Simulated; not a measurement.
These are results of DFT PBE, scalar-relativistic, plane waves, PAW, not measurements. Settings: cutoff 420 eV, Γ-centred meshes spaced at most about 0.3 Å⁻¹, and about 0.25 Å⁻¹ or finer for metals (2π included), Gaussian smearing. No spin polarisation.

Each guess is relaxed in cell and atoms at zero pressure, on a coarse mesh first where it starts far from rest and then on a converged one. The steps can't lower the symmetry of the start, but it can rise. Energies are static (0 K, no zero-point motion).

Two unrelaxed guesses for Lu2Si3P:

A.

```
CELL_PARAMETERS angstrom
5.79588 0.00000 0.00000
-2.89794 5.01938 0.00000
0.00000 0.00000 3.81708
ATOMIC_POSITIONS crystal
Lu 0.66667 0.33333 0.00000
Lu 0.33333 0.66667 0.00000
Si 0.00000 0.50000 0.50000
Si 0.50000 0.50000 0.50000
Si 0.50000 0.00000 0.50000
P 0.00000 0.00000 0.00000
```

B.

```
CELL_PARAMETERS angstrom
-2.41627 2.41627 4.80406
2.41627 -2.41627 4.80406
2.41627 2.41627 -4.80406
ATOMIC_POSITIONS crystal
Lu 0.50000 0.00000 0.50000
Lu 0.00000 0.50000 0.50000
Si 0.19310 0.19310 0.00000
Si 0.80690 0.80690 0.00000
Si 0.50000 0.50000 0.00000
P 0.00000 0.00000 0.00000
```

Question: Do they relax into the same structure? If not, which is lower?

Answer: No. A ends lower, by 71 meV/atom. A: P6/mmm at 18.5 Å³/atom → P6/mmm at 19.6 Å³/atom; B: I4/mmm at 18.7 Å³/atom → I4/mmm at 22.9 Å³/atom. Counting Lu or Si atoms around P (for each partner element, those within 1.25 times its shortest distance or 1.15 times the sum of covalent radii, where it is the nearest in units of that sum or under 1.3; a plus sign parts groups by distance over the sum of covalent radii), the end of A has P 6 and the end of B has P 4+2. The end of B holds Si–Si units of three or more atoms (shortest 2.31 Å); in the end of A the shortest Si–Si distance is 2.61 Å, near bonding range too. End of A. Conventional cell: a = 5.221 Å, c = 4.992 Å. Lu is surrounded by 6 Si at 2.92 Å, 3 Lu at 3.01 Å and 3 P at 3.01 Å; Si has 4 Si at 2.61 Å and 4 Lu at 2.92 Å; P is surrounded by 6 Lu at 3.01 Å. End of B. Conventional cell: a = 5.404 Å, c = 9.407 Å. Around Lu lie 2 P at 2.70 Å and 2 Si at 2.70 Å; Si on a site of symmetry 4mm is surrounded by 1 Si at 2.31 Å and 1 P at 2.39 Å; P is surrounded by 2 Si at 2.39 Å and 4 Lu at 2.70 Å; 1 more site not described.

Ends held by symmetry can be saddle points. Neither end is the lowest form computed: that has space group P-6m2 (No. 187) and lies 0.32 eV/atom below the better end. Some candidate types were left out of the draw beforehand, so a known form may be missing.
